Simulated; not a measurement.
Theory: DFT PBE, scalar-relativistic, plane waves, PAW. Settings: cutoff 420 eV, Γ-centred meshes spaced at most about 0.3 Å⁻¹, and about 0.25 Å⁻¹ or finer for metals (2π included), Gaussian smearing. Spin is collinear.

These are static total energies at zero pressure.

Compare these two cells of ScTiSe3, each relaxed at this level.

A. (parallel moments up to 0.6 μB)

```
CELL_PARAMETERS angstrom
4.69078 0.00000 0.00000
0.00000 4.69078 0.00000
0.00000 0.00000 6.22559
ATOMIC_POSITIONS crystal
Sc 0.50000 0.50000 0.62575
Ti 0.00000 0.00000 0.24231
Se 0.50000 0.00000 0.40913
Se 0.00000 0.50000 0.40913
Se 0.00000 0.00000 0.86176
```

B. (parallel moments up to 0.9 μB)

```
CELL_PARAMETERS angstrom
4.59726 0.00000 0.00000
0.00000 4.59726 0.00000
0.00000 0.00000 6.54492
ATOMIC_POSITIONS crystal
Sc 0.00000 0.00000 0.04048
Ti 0.50000 0.50000 0.43598
Se 0.50000 0.00000 0.23774
Se 0.00000 0.50000 0.23774
Se 0.00000 0.00000 0.65625
```

Problem. Which placement of the atoms is lower in energy, and by how much?

Solution. A is lower, by 113 meV/atom. The two share one framework of sites and differ in which element sits where. A has space group P4mm (No. 99), 27.4 Å³/atom and no gap on its mesh; B has space group P4mm (No. 99), 27.7 Å³/atom and no gap. Counting Se atoms around Sc and Ti (those within 1.25 times the shortest such distance or 1.15 times the sum of covalent radii), A has Sc 4, Ti 5 and B has Sc 5, Ti 4. Both come from invented guesses.

Weakly bound directions are ill-defined at this level, which has no dispersion term (P4mm at 27.7 Å³/atom), and this can change margins and order among such cells. The magnetic state reached may not be the lowest. Cells relaxed within their symmetry can be saddle points.
